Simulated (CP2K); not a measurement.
Input of a CP2K 2026.2 run:

tip_bands.inp

```
&GLOBAL
  PROJECT tip_bands
  RUN_TYPE ENERGY_FORCE
  PRINT_LEVEL LOW
&END GLOBAL
&FORCE_EVAL
  METHOD QS
  STRESS_TENSOR ANALYTICAL
  &DFT
    BASIS_SET_FILE_NAME BASIS_MOLOPT_UZH
    POTENTIAL_FILE_NAME POTENTIAL_UZH
    &MGRID
      CUTOFF 675
      REL_CUTOFF 60
      NGRIDS 4
    &END MGRID
    &QS
      METHOD GPW
      EPS_DEFAULT 1.0E-9
    &END QS
    &KPOINTS
      SCHEME MONKHORST-PACK 8 8 8
      GAMMA_CENTERED T
      SYMMETRY T
      SYMMETRY_BACKEND SPGLIB
    &END KPOINTS
    &SCF
      SCF_GUESS ATOMIC
      EPS_SCF 1.0E-6
      MAX_SCF 100
      ADDED_MOS 13
      CHOLESKY OFF
      EPS_EIGVAL 1.0E-7
      &DIAGONALIZATION ON
        ALGORITHM STANDARD
      &END DIAGONALIZATION
      &MIXING ON
        METHOD BROYDEN_MIXING
        ALPHA 0.4
        BETA 1.5
        NBUFFER 8
      &END MIXING
      &SMEAR ON
        METHOD FERMI_DIRAC
        ELECTRONIC_TEMPERATURE [K] 580.226
      &END SMEAR
    &END SCF
    &XC
      &XC_FUNCTIONAL
        &LDA_X
        &END LDA_X
        &LDA_C_PW
        &END LDA_C_PW
      &END XC_FUNCTIONAL
    &END XC
    &PRINT
      &KPOINTS ON
      &END KPOINTS
      &MULLIKEN ON
      &END MULLIKEN
      &MO ON
        ENERGIES T
        OCCUPATION_NUMBERS T
        &EACH
          QS_SCF 0
        &END EACH
        ADD_LAST NUMERIC
      &END MO
      &BAND_STRUCTURE
        FILE_NAME bands.bs
        ADDED_MOS 2
        &KPOINT_SET
          UNITS B_VECTOR
          NPOINTS 8
          SPECIAL_POINT GAMMA 0.00000000 0.00000000 0.00000000
          SPECIAL_POINT X 0.50000000 0.00000000 0.50000000
          SPECIAL_POINT W 0.50000000 0.25000000 0.75000000
          SPECIAL_POINT K 0.37500000 0.37500000 0.75000000
          SPECIAL_POINT GAMMA 0.00000000 0.00000000 0.00000000
          SPECIAL_POINT L 0.50000000 0.50000000 0.50000000
          SPECIAL_POINT U 0.62500000 0.25000000 0.62500000
          SPECIAL_POINT W 0.50000000 0.25000000 0.75000000
          SPECIAL_POINT L 0.50000000 0.50000000 0.50000000
          SPECIAL_POINT K 0.37500000 0.37500000 0.75000000
        &END KPOINT_SET
        &KPOINT_SET
          UNITS B_VECTOR
          NPOINTS 8
          SPECIAL_POINT U 0.62500000 0.25000000 0.62500000
          SPECIAL_POINT X 0.50000000 0.00000000 0.50000000
        &END KPOINT_SET
      &END BAND_STRUCTURE
    &END PRINT
  &END DFT
  &SUBSYS
    &CELL
      ABC 3.9248668997 3.9248668997 3.9248668997
      ALPHA_BETA_GAMMA 60.0000000008 60.0000000005 60.0000000005
      PERIODIC XYZ
    &END CELL
    &COORD
      SCALED
      Ti  0.5000000000 0.5000000000 0.5000000000
      P   0.2500000000 0.2500000000 0.2500000000
    &END COORD
    &KIND Ti
      BASIS_SET TZVP-MOLOPT-PBE-GTH-q12
      POTENTIAL GTH-PBE-q12
    &END KIND
    &KIND P
      BASIS_SET TZVP-MOLOPT-PBE-GTH-q5
      POTENTIAL GTH-PBE-q5
    &END KIND
    &PRINT
      &ATOMIC_COORDINATES ON
      &END ATOMIC_COORDINATES
      &CELL ON
      &END CELL
    &END PRINT
  &END SUBSYS
  &PRINT
    &FORCES ON
    &END FORCES
    &STRESS_TENSOR ON
    &END STRESS_TENSOR
  &END PRINT
&END FORCE_EVAL
```

Potentials or basis: POTENTIAL_UZH Ti GTH-PBE-q12, P GTH-PBE-q5; TZVP-MOLOPT-PBE-GTH basis.

Launch:

```console
$ OMP_NUM_THREADS=1 cp2k.psmp -i tip_bands.inp -o tip_bands.out
```

Task: Predict the band gap on the k mesh.

Result: None (metal or under the smearing width).

Task: Estimate the pressure.

Result: -3.7 GPa.

Task: Predict the Mulliken charges.

Result: Ti +0.29; P -0.29 e.

Levels at the corners of the path, in eV from the Fermi level:
```csv
point,band 6,band 7,band 8,band 9,band 10,band 11,band 12,band 13
Γ,-2.66,-2.66,-2.66,0.45,0.45,3.55,4.95,4.95
X,-4.35,-1.81,-1.81,-0.64,1.00,1.13,1.49,1.49
W,-3.54,-3.05,-1.93,-0.66,0.37,1.11,1.74,2.59
K,-3.85,-2.72,-1.96,-0.51,0.67,0.92,2.02,2.29
Γ,-2.66,-2.66,-2.66,0.45,0.45,3.55,4.95,4.95
L,-4.19,-2.36,-2.36,0.73,0.73,0.91,3.11,3.11
U,-3.85,-2.72,-1.96,-0.51,0.67,0.92,2.02,2.29
W,-3.54,-3.05,-1.93,-0.66,0.37,1.11,1.74,2.59
L,-4.19,-2.36,-2.36,0.73,0.73,0.91,3.11,3.11
K,-3.85,-2.72,-1.96,-0.51,0.67,0.92,2.02,2.29
U,-3.85,-2.72,-1.96,-0.51,0.67,0.92,2.02,2.29
X,-4.35,-1.81,-1.81,-0.64,1.00,1.13,1.49,1.49
```

Caveat: the potentials were made for another functional, which shifts forces and pressure; the basis of atomic orbitals isn't converged, which shifts pressures, moduli and gaps.

Time and hardware: the LDA band structure behind this (2 atoms in its input) took 35 s on one thread of AMD EPYC 9R45 (Zen 5). The host was shared with other jobs, which can slow a run.
